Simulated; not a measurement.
# ThN (PbO type): response to moved atoms and strain

Aim: move atoms of ThN (PbO type) or strain its cell, and read the forces, the stress and the rise in energy. The cell was built by placing the elements on the sites of a structure type; the runs don't test whether it is the stable form.

Program: an electronic-structure code. Level of theory: DFT PBE, scalar-relativistic, plane waves, PAW. These are calculated values, not measurements.

1 further run of the same task is left out (it didn't finish).

## 1. Starting point

Symmetry: P4/nmm, No. 129, tetragonal system. Conventional cell: a = 4.162 Å, b = 4.162 Å, c = 5.958 Å, α = 90.00°, β = 90.00°, γ = 90.00°. Th (site symmetry 4mm) is surrounded by 4 N at 2.35 Å. N (site symmetry -4m2) is surrounded by 4 Th at 2.35 Å.

Structure file:

```
CELL_PARAMETERS angstrom
4.16154 0.00000 0.00000
0.00000 4.16154 0.00000
0.00000 0.00000 5.95801
ATOMIC_POSITIONS crystal
Th 0.50000 0.00000 0.18399
Th 0.00000 0.50000 0.81601
N 0.00000 0.00000 0.00000
N 0.50000 0.50000 0.00000
```

This cell comes from an earlier session at PBE: 25.796 Å³/atom at 0.00 GPa, on a 8×8×6 mesh.

The changes: atom 4 (N) moved 0.12 Å along x; atom 1 (Th) moved 0.02 Å along y; strain e6 = +0.01, atoms carried along; strain e2 = -0.01, atoms carried along; all atoms moved at random (σ = 0.03 Å), cell strained at random (1 %); all atoms moved at random (σ = 0.15 Å), cell strained at random (1 %).

## 2. Atom 4 (N) moved 0.12 Å along x

input.yaml

```yaml
crystal:
  lattice:
    - [4.1615358226, 0.0, 0.0]
    - [0.0, 4.1615358226, 0.0]
    - [0.0, 0.0, 5.9580050125]
  atoms:
    - { symbol: Th, position: [0.5, 0.0, 0.1839852971] }
    - { symbol: Th, position: [0.0, 0.5, 0.8160147029] }
    - { symbol: "N", position: [0.0, 0.0, 0.0] }
    - { symbol: "N", position: [0.5288355081, 0.5, 0.0] }
basis:
  ecutwfc: 420
  ecutrho_ratio: 4
kpoints:
  mp_grid: { grid: [8, 8, 6] }
hamiltonian:
  xc: pbe
scf:
  occupations: { method: gaussian, width: 0.05 }
output:
  forces: true
  stress: true
  eigenvalues: true
  write_density: true
  write_potential: true
  elf: true
  volumetric_format: npy
```

Started as:

```console
$ dft run input.yaml --threads 2 --pin off --max-ram 3072MiB --backend cpu --events-out ev --progress --plain --runs-dir out
```

The program printed (excerpt; [...] marks lines left out):

```text
Warning: RAYON_NUM_THREADS=2 ignored (pool sized by the plan → 2); use --threads N
[...]
Pseudopotentials: kind: paw
Pseudopotential: Th, paw, valence charge 12, recommended cutoff 420 eV (normal), Th.paw
Pseudopotential: N, paw, valence charge 5, recommended cutoff 420 eV (normal), N.paw
Functional definition: PBE
[...]
Crystal: 4 atoms, lattice volume = 103.183 Å³
Basis set: ecut = 420 eV, 1979 PW (Γ), exchange–correlation on 60×60×80 points (8 copies of the dense FFT grid, shifted against one another)
Bands: 21, of which v1, the nominal top of the filled ones, is band 17 counted from 1 (16 counted from 0)
Symmetry: 2 space group operations
Space group: Pm (ITA 6), of the structure as read, at distance tolerance 4.7e-5 Å
k-points: 130 of 384 (time reversal used)
[...]
SCF iter   1: F=—  HF=-27240.687601 eV  |F-HF|=—  |Δ(HF+E_count)|=         —  Δρ=5.42e-3  dr2=2.60e-2  ethr=1.77e-3  ⟨swp⟩=6.1  Hψ=13829  notcnv=0
[...]
SCF iter   8: F=-27240.693613 eV  HF=-27240.693613 eV  |F-HF|=2.67e-8  |Δ(HF+E_count)|=   6.66e-9  Δρ=5.26e-6  dr2=8.09e-8  ethr=2.94e-10  ⟨swp⟩=13.0  Hψ=24748  notcnv=0
[...]
SCF converged after 8 iterations
Free energy (F): -27240.693613 eV
[...]
E sigma→0 (E₀):  -27240.691518 eV
Entropy (-TS):   -0.004189 eV (-1.047 meV/atom)
Fermi energy:    10.492098 eV
[...]
--- Forces (eV/Å), atoms counted from 1 ---
  atom   1  Th     0.34428366     0.00000000    -0.03526177
  atom   2  Th     0.40312519     0.00000000    -0.12849476
  atom   3  N      0.37406719     0.00000000     0.02413081
  atom   4  N     -1.12147285     0.00000000     0.13963936
[...]
--- Stress (GPa, compression-positive) ---
        0.495398       0.000000      -0.069434
        0.000000       0.179406       0.000000
       -0.069435       0.000000       0.166005
  P = ⅓ Tr σ = 0.2803 GPa (2.803 kbar)
--- Band table (eV; the first three rows and the last of 130) ---
  k-point 0: bands = ["-29.0045", "-28.8505", "-8.4125", "-7.4163", "-7.3906", "-6.6944", "-6.6523", "-6.6297", "-3.7531", "-2.2456", "5.3763", "6.2467", "6.6495", "6.6821", "7.7493", "7.7531", "8.7466", "11.6489", "11.7772", "12.2292", "12.6060"]
[...]
```

Wall time 22 s (2 threads of Arm Neoverse V1, shared host); peak memory 0.5 GiB.

Read off: volume 25.796 Å³/atom, pressure 0.28 GPa, no gap.

Forces on the atoms, as numbers:

```tsv
atom	x (eV/Å)	y (eV/Å)	z (eV/Å)
Th1	0.344	0.000	-0.035
Th2	0.403	0.000	-0.128
N3	0.374	0.000	0.024
N4	-1.121	0.000	0.140
```

Density in a lattice plane of the grid's cell (edges 4.16 and 5.96 Å, at 0.000 of the third edge), which holds Th and N.

Values in e/Å³, 12 rows by 8 columns:
```
2.26 1.07 0.25 0.10 0.09 0.10 0.24 1.07
0.38 0.25 0.10 0.05 0.04 0.05 0.10 0.24
0.09 0.07 0.05 0.03 0.03 0.03 0.05 0.07
0.05 0.04 0.04 0.03 0.03 0.03 0.04 0.04
0.04 0.04 0.04 0.04 0.04 0.04 0.04 0.04
0.04 0.04 0.05 0.05 0.05 0.05 0.05 0.05
0.04 0.05 0.08 0.15 0.20 0.15 0.08 0.05
0.05 0.06 0.22 0.81 1.18 0.81 0.22 0.06
0.09 0.12 0.59 1.54 1.07 1.54 0.59 0.12
0.38 0.32 0.79 1.35 0.61 1.36 0.80 0.33
2.26 1.16 0.64 1.39 1.59 1.40 0.64 1.16
3.55 2.17 0.45 0.41 0.62 0.41 0.45 2.18
```
Columns run along the first of these edges and rows up along the second, over one cell in 8 and 12 even steps from the bottom left corner. Atoms in the plane (fractional): Th at (0.50, 0.18), N at (0.00, 0.00).

ELF in the same plane.

Ten even steps from '0' (0.01) to '9' (0.87):
```
4699621222125997
9998620000025899
8876420000024678
5543210000012345
2211111111111112
1011112233221111
1112234455433221
3334455555555443
5555544334456666
7665321111234566
5542111111112345
3211123333321122
1101357888753111
1001589999985100
2112698424896211
5422685000587224
8753686101686357
9984478767874489
4797458999854797
0388524787425883
```
Columns run along the first of these edges and rows up along the second, over one cell in 16 and 20 even steps from the bottom left corner. Atoms in the plane (fractional): Th at (0.50, 0.18), N at (0.00, 0.00).

Both are smooth fields of the valence electrons: close to the nuclei they are not physical.

Maxima of ELF outside the ion cores: 0.83 beside N, off the lines to its neighbours, 0.7 Å from N; 0.83 in the shell around N, 0.7 Å from N; 0.62 between the atoms, 2.7 Å from Th.

## 3. Atom 1 (Th) moved 0.02 Å along y

input.yaml

```yaml
crystal:
  lattice:
    - [4.1615358226, 0.0, 0.0]
    - [0.0, 4.1615358226, 0.0]
    - [0.0, 0.0, 5.9580050125]
  atoms:
    - { symbol: Th, position: [0.5, 0.004805918, 0.1839852971] }
    - { symbol: Th, position: [0.0, 0.5, 0.8160147029] }
    - { symbol: "N", position: [0.0, 0.0, 0.0] }
    - { symbol: "N", position: [0.5, 0.5, 0.0] }
basis:
  ecutwfc: 420
  ecutrho_ratio: 4
kpoints:
  mp_grid: { grid: [8, 8, 6] }
hamiltonian:
  xc: pbe
scf:
  occupations: { method: gaussian, width: 0.05 }
output:
  forces: true
  stress: true
  eigenvalues: true
```

Started as:

```console
$ dft run input.yaml --threads 2 --pin off --max-ram 3072MiB --backend cpu --events-out ev --progress --plain --runs-dir out
```

The program printed (excerpt; [...] marks lines left out):

```text
Warning: RAYON_NUM_THREADS=2 ignored (pool sized by the plan → 2); use --threads N
[...]
[... 4 set-up lines as earlier in the session ...]
[...]
Crystal: 4 atoms, lattice volume = 103.183 Å³
Basis set: ecut = 420 eV, 1979 PW (Γ), exchange–correlation on 60×60×80 points (8 copies of the dense FFT grid, shifted against one another)
Bands: 21, of which v1, the nominal top of the filled ones, is band 17 counted from 1 (16 counted from 0)
[... 2 set-up lines as earlier in the session ...]
k-points: 130 of 384 (time reversal used)
[...]
SCF converged after 8 iterations
Free energy (F): -27240.758009 eV
[...]
E sigma→0 (E₀):  -27240.755481 eV
Entropy (-TS):   -0.005056 eV (-1.264 meV/atom)
Fermi energy:    10.491131 eV
[...]
--- Forces (eV/Å), atoms counted from 1 ---
  atom   1  Th     0.00000000    -0.17638599     0.00504166
  atom   2  Th     0.00000000     0.05714679    -0.00122924
  atom   3  N      0.00000000     0.05804605    -0.00053171
  atom   4  N      0.00000000     0.06120091    -0.00328061
[...]
--- Stress (GPa, compression-positive) ---
        0.000534       0.000000       0.000000
        0.000000       0.009271      -0.360270
        0.000000      -0.360270       0.017951
  P = ⅓ Tr σ = 0.0093 GPa (0.093 kbar)
--- Band table (eV; the first three rows and the last of 130) ---
  k-point 0: bands = ["-29.0097", "-28.8617", "-8.3835", "-7.3974", "-7.3973", "-6.6651", "-6.6629", "-6.6463", "-3.7949", "-2.2794", "5.3810", "6.2447", "6.6723", "6.6742", "7.7515", "7.7524", "8.7470", "11.6416", "11.7678", "12.2502", "12.6018"]
[...]
```

Run time: 16 s. Hardware: 2 threads of Arm Neoverse V1, shared host; peak memory 0.5 GiB.

In short: volume 25.796 Å³/atom, pressure 0.01 GPa, a metal on this mesh.

Forces on the atoms, as numbers:

```tsv
atom	x (eV/Å)	y (eV/Å)	z (eV/Å)
Th1	0.000	-0.176	0.005
Th2	0.000	0.057	-0.001
N3	0.000	0.058	-0.001
N4	0.000	0.061	-0.003
```

## 4. Strain e6 = +0.01, atoms carried along

Changes to input.yaml since step 3:

```diff
@@ -2,7 +2,7 @@
   lattice:
-    - [4.1615358226, 0.0, 0.0]
-    - [0.0, 4.1615358226, 0.0]
+    - [4.1615358226, 0.0208076791, 0.0]
+    - [0.0208076791, 4.1615358226, 0.0]
     - [0.0, 0.0, 5.9580050125]
   atoms:
-    - { symbol: Th, position: [0.5, 0.004805918, 0.1839852971] }
+    - { symbol: Th, position: [0.5, 0.0, 0.1839852971] }
     - { symbol: Th, position: [0.0, 0.5, 0.8160147029] }
```

Started as:

```console
$ dft run input.yaml --threads 2 --pin off --max-ram 3072MiB --backend cpu --events-out ev --progress --plain --runs-dir out
```

The program printed (excerpt; [...] marks lines left out):

```text
Warning: RAYON_NUM_THREADS=2 ignored (pool sized by the plan → 2); use --threads N
[...]
[... 4 set-up lines as earlier in the session ...]
[...]
Crystal: 4 atoms, lattice volume = 103.180 Å³
Basis set: ecut = 420 eV, 1979 PW (Γ), exchange–correlation on 60×60×80 points (8 copies of the dense FFT grid, shifted against one another)
Bands: 21, of which v1, the nominal top of the filled ones, is band 17 counted from 1 (16 counted from 0)
Symmetry: 8 space group operations
Space group: Cmme (ITA 67), of the structure as read, at distance tolerance 4.7e-5 Å
k-points: 84 of 384
[...]
SCF iter   1: F=—  HF=-27240.751147 eV  |F-HF|=—  |Δ(HF+E_count)|=         —  Δρ=5.31e-3  dr2=2.41e-2  ethr=1.77e-3  ⟨swp⟩=6.0  Hψ=8862  notcnv=0
[...]
SCF converged after 8 iterations
Free energy (F): -27240.757373 eV
[...]
E sigma→0 (E₀):  -27240.754842 eV
Entropy (-TS):   -0.005062 eV (-1.265 meV/atom)
Fermi energy:    10.491140 eV
[...]
--- Forces (eV/Å), atoms counted from 1 ---
  atom   1  Th     0.00000000    -0.00000000    -0.00010197
  atom   2  Th     0.00000000    -0.00000000     0.00010197
  atom   3  N      0.00000000     0.00000000     0.00000000
  atom   4  N      0.00000000     0.00000000     0.00000000
[...]
--- Stress (GPa, compression-positive) ---
       -0.005989      -0.766440       0.000000
       -0.766440      -0.005989       0.000000
        0.000000       0.000000       0.007187
  P = ⅓ Tr σ = -0.0016 GPa (-0.016 kbar)
--- Band table (eV; the first three rows and the last of 84) ---
  k-point 0: bands = ["-29.0096", "-28.8617", "-8.3822", "-7.4107", "-7.3834", "-6.6714", "-6.6546", "-6.6467", "-3.7956", "-2.2801", "5.3816", "6.2470", "6.6598", "6.6856", "7.7067", "7.8008", "8.7467", "11.6422", "11.7681", "12.2510", "12.6064"]
[...]
```

It took 6.9 s on 2 threads of Arm Neoverse V1, shared host; peak memory 0.45 GiB.

This gives: volume 25.795 Å³/atom, pressure 0.00 GPa, metallic.

## 5. Strain e2 = -0.01, atoms carried along

Changes to input.yaml since step 4:

```diff
@@ -2,4 +2,4 @@
   lattice:
-    - [4.1615358226, 0.0208076791, 0.0]
-    - [0.0208076791, 4.1615358226, 0.0]
+    - [4.1615358226, 0.0, 0.0]
+    - [0.0, 4.1199204644, 0.0]
     - [0.0, 0.0, 5.9580050125]
```

Started as:

```console
$ dft run input.yaml --threads 2 --pin off --max-ram 3072MiB --backend cpu --events-out ev --progress --plain --runs-dir out
```

The program printed (excerpt; [...] marks lines left out):

```text
Warning: RAYON_NUM_THREADS=2 ignored (pool sized by the plan → 2); use --threads N
[...]
[... 4 set-up lines as earlier in the session ...]
[...]
Crystal: 4 atoms, lattice volume = 102.151 Å³
Basis set: ecut = 420 eV, 1959 PW (Γ), exchange–correlation on 60×60×80 points (8 copies of the dense FFT grid, shifted against one another)
Bands: 21, of which v1, the nominal top of the filled ones, is band 17 counted from 1 (16 counted from 0)
[... 1 set-up line as earlier in the session ...]
Space group: Pmmn (ITA 59), of the structure as read, at distance tolerance 4.7e-5 Å
k-points: 100 of 384
[...]
SCF iter   1: F=—  HF=-27240.747185 eV  |F-HF|=—  |Δ(HF+E_count)|=         —  Δρ=5.35e-3  dr2=2.46e-2  ethr=1.77e-3  ⟨swp⟩=5.9  Hψ=10607  notcnv=0
[...]
SCF converged after 8 iterations
Free energy (F): -27240.753013 eV
[...]
E sigma→0 (E₀):  -27240.750334 eV
Entropy (-TS):   -0.005358 eV (-1.340 meV/atom)
Fermi energy:    10.622915 eV
[...]
--- Forces (eV/Å), atoms counted from 1 ---
  atom   1  Th     0.00000000     0.00000000     0.21997671
  atom   2  Th     0.00000000    -0.00000000    -0.21997671
  atom   3  N      0.00000000     0.00000000     0.05729516
  atom   4  N      0.00000000    -0.00000000    -0.05729516
[...]
--- Stress (GPa, compression-positive) ---
        0.781101      -0.000000      -0.000000
       -0.000000       2.134974       0.000000
       -0.000000       0.000000       0.828651
  P = ⅓ Tr σ = 1.2482 GPa (12.482 kbar)
--- Band table (eV; the first three rows and the last of 100) ---
  k-point 0: bands = ["-28.8487", "-28.6934", "-8.2917", "-7.2643", "-7.2568", "-6.5089", "-6.4965", "-6.4825", "-3.7221", "-2.1217", "5.4432", "6.3083", "6.7534", "6.7862", "7.8395", "7.8620", "8.8763", "11.7755", "11.9117", "12.3879", "12.7490"]
[...]
```

It took 8 s on 2 threads of Arm Neoverse V1, shared host; peak memory 0.47 GiB.

In short: volume 25.538 Å³/atom, pressure 1.25 GPa, no gap.

Forces on the atoms, as numbers:

```tsv
atom	x (eV/Å)	y (eV/Å)	z (eV/Å)
Th1	0.000	0.000	0.220
Th2	0.000	0.000	-0.220
N3	0.000	0.000	0.057
N4	0.000	0.000	-0.057
```

## 6. All atoms moved at random (σ = 0.03 Å), cell strained at random (1 %)

input.yaml

```yaml
crystal:
  lattice:
    - [4.0875223526, 0.0043316983, -0.01603887]
    - [0.0043316983, 4.2109982094, 0.0100994359]
    - [-0.0229625964, 0.0144592027, 5.9822070867]
  atoms:
    - { symbol: Th, position: [0.4988016092, 0.002595824, 0.189252408] }
    - { symbol: Th, position: [-0.0039568924, 0.4879201705, 0.8192486944] }
    - { symbol: "N", position: [0.0014024383, 0.0090603253, -0.0098896371] }
    - { symbol: "N", position: [0.503752845, 0.5004236802, 0.0013885346] }
basis:
  ecutwfc: 420
  ecutrho_ratio: 4
kpoints:
  mp_grid: { grid: [8, 8, 6] }
hamiltonian:
  xc: pbe
scf:
  occupations: { method: gaussian, width: 0.05 }
output:
  forces: true
  stress: true
  eigenvalues: true
```

Started as:

```console
$ dft run input.yaml --threads 2 --pin off --max-ram 3072MiB --backend cpu --events-out ev --progress --plain --runs-dir out
```

The program printed (excerpt; [...] marks lines left out):

```text
Warning: RAYON_NUM_THREADS=2 ignored (pool sized by the plan → 2); use --threads N
[...]
[... 4 set-up lines as earlier in the session ...]
[...]
Crystal: 4 atoms, lattice volume = 102.967 Å³
Basis set: ecut = 420 eV, 1981 PW (Γ), exchange–correlation on 60×60×80 points (8 copies of the dense FFT grid, shifted against one another)
Bands: 21, of which v1, the nominal top of the filled ones, is band 17 counted from 1 (16 counted from 0)
Symmetry: 1 space group operations
Space group: P1 (ITA 1), of the structure as read, at distance tolerance 4.7e-5 Å
k-points: 196 of 384 (time reversal used)
[...]
SCF converged after 9 iterations
Free energy (F): -27240.686681 eV
[...]
E sigma→0 (E₀):  -27240.684407 eV
Entropy (-TS):   -0.004548 eV (-1.137 meV/atom)
Fermi energy:    10.522986 eV
[...]
--- Forces (eV/Å), atoms counted from 1 ---
  atom   1  Th     0.14077533    -0.16815546    -0.50777967
  atom   2  Th     0.13604998     0.74259284    -0.50347314
  atom   3  N     -0.05331075    -0.56527342     0.53461257
  atom   4  N     -0.22351463    -0.00916461     0.47664971
[...]
--- Stress (GPa, compression-positive) ---
        1.707444      -0.206951       0.044016
       -0.206951      -0.737331      -1.392231
        0.044016      -1.392231      -0.090454
  P = ⅓ Tr σ = 0.2932 GPa (2.932 kbar)
--- Band table (eV; the first three rows and the last of 196) ---
  k-point 0: bands = ["-29.0729", "-28.7204", "-8.3989", "-7.3878", "-7.3327", "-6.6541", "-6.6214", "-6.6015", "-3.7010", "-2.2048", "5.3967", "6.2411", "6.6907", "6.6949", "7.7266", "7.8785", "8.7746", "11.6216", "11.8582", "12.1752", "12.5905"]
[...]
```

Wall time 26 s (2 threads of Arm Neoverse V1, shared host); peak memory 0.6 GiB.

Result: volume 25.742 Å³/atom, pressure 0.29 GPa, a metal on this mesh.

Forces on the atoms, as numbers:

```tsv
atom	x (eV/Å)	y (eV/Å)	z (eV/Å)
Th1	0.141	-0.168	-0.508
Th2	0.136	0.743	-0.503
N3	-0.053	-0.565	0.535
N4	-0.224	-0.009	0.477
```

## 7. All atoms moved at random (σ = 0.15 Å), cell strained at random (1 %)

input.yaml

```yaml
crystal:
  lattice:
    - [4.1478110054, 0.0298210059, 0.0277591309]
    - [0.0298210059, 4.1788301954, -0.0467803855]
    - [0.0397423086, -0.0669747379, 6.126646197]
  atoms:
    - { symbol: Th, position: [0.4834867733, 0.0276258773, 0.1553514667] }
    - { symbol: Th, position: [0.0096258724, 0.5304495874, 0.8008377091] }
    - { symbol: "N", position: [0.0251675647, -0.0263924212, 0.0524673367] }
    - { symbol: "N", position: [0.4817197897, 0.4683169565, -0.0086565126] }
basis:
  ecutwfc: 420
  ecutrho_ratio: 4
kpoints:
  mp_grid: { grid: [8, 8, 6] }
hamiltonian:
  xc: pbe
scf:
  occupations: { method: gaussian, width: 0.05 }
output:
  forces: true
  stress: true
  eigenvalues: true
```

Started as:

```console
$ dft run input.yaml --threads 2 --pin off --max-ram 3072MiB --backend cpu --events-out ev --progress --plain --runs-dir out
```

The program printed (excerpt; [...] marks lines left out):

```text
Warning: RAYON_NUM_THREADS=2 ignored (pool sized by the plan → 2); use --threads N
[...]
[... 4 set-up lines as earlier in the session ...]
[...]
Crystal: 4 atoms, lattice volume = 106.170 Å³
Basis set: ecut = 420 eV, 2071 PW (Γ), exchange–correlation on 60×60×90 points (8 copies of the dense FFT grid, shifted against one another)
Bands: 21, of which v1, the nominal top of the filled ones, is band 17 counted from 1 (16 counted from 0)
[... 2 set-up lines as earlier in the session ...]
k-points: 196 of 384 (time reversal used)
[...]
SCF converged after 10 iterations
Free energy (F): -27239.412229 eV
[...]
E sigma→0 (E₀):  -27239.411285 eV
Entropy (-TS):   -0.001888 eV (-0.472 meV/atom)
Fermi energy:    10.045714 eV
[...]
--- Forces (eV/Å), atoms counted from 1 ---
  atom   1  Th     2.87617231    -1.64476638     3.82680883
  atom   2  Th    -0.14138796    -0.51900357     1.29176172
  atom   3  N     -3.31846411    -0.31359010    -3.20958497
  atom   4  N      0.58368415     2.47736770    -1.90899616
[...]
--- Stress (GPa, compression-positive) ---
       10.806149      -0.038150       2.616626
       -0.038150       4.247779      -1.506906
        2.616626      -1.506906       0.287036
  P = ⅓ Tr σ = 5.1137 GPa (51.137 kbar)
--- Band table (eV; the first three rows and the last of 196) ---
  k-point 0: bands = ["-29.9750", "-28.3826", "-8.9388", "-8.1547", "-8.0040", "-7.3326", "-7.1249", "-6.5344", "-3.6817", "-2.4998", "5.1263", "5.9222", "6.4561", "6.5892", "7.1673", "7.8594", "8.4227", "10.8157", "11.3211", "11.3998", "11.8780"]
[...]
```

It took 28 s on 2 threads of Arm Neoverse V1, shared host; peak memory 0.61 GiB.

This gives: volume 26.542 Å³/atom, pressure 5.11 GPa, a metal on this mesh.

Forces on the atoms, as numbers:

```tsv
atom	x (eV/Å)	y (eV/Å)	z (eV/Å)
Th1	2.876	-1.645	3.827
Th2	-0.141	-0.519	1.292
N3	-3.318	-0.314	-3.210
N4	0.584	2.477	-1.909
```

## 8. The distortions side by side

| change | change of free energy (meV/atom) | largest force (eV/Å) | largest change of stress (GPa) |
| --- | --- | --- | --- |
| atom 4 (N) moved 0.12 Å along x | 16.54 | 1.130 | 0.50 |
| atom 1 (Th) moved 0.02 Å along y | 0.44 | 0.176 | 0.36 |
| strain e6 = +0.01, atoms carried along | 0.60 | 0.000 | 0.77 |
| strain e2 = -0.01, atoms carried along | 1.69 | 0.220 | 2.14 |
| all atoms moved at random (σ = 0.03 Å), cell strained at random (1 %) | 18.27 | 0.907 | 1.71 |
| all atoms moved at random (σ = 0.15 Å), cell strained at random (1 %) | 336.89 | 5.062 | 10.81 |

Moving atom 4 by 0.12 Å meets a restoring force of 1.121 eV/Å along the move, a force constant of about 9.3 eV/Å². Moving atom 1 by 0.02 Å meets a restoring force of 0.176 eV/Å along the move, a force constant of about 8.8 eV/Å². The strain e6 = +0.01 changes that stress component by -0.77 GPa (compression positive), a ratio of 77 GPa; that is a secant over a finite strain with the atoms carried along, not the elastic constant. The strain e2 = -0.01 changes that stress component by +2.14 GPa (compression positive), a ratio of 214 GPa; that is a secant over a finite strain with the atoms carried along, not the elastic constant. No change lowers the energy by more than 0.5 meV/atom; other distortions weren't tried. Spin–orbit coupling is left out, though the cell holds Th; in elements this heavy it can shift levels and gaps by tenths of an eV. No dispersion term is included, so distances between weakly bound layers or units are the least certain numbers.
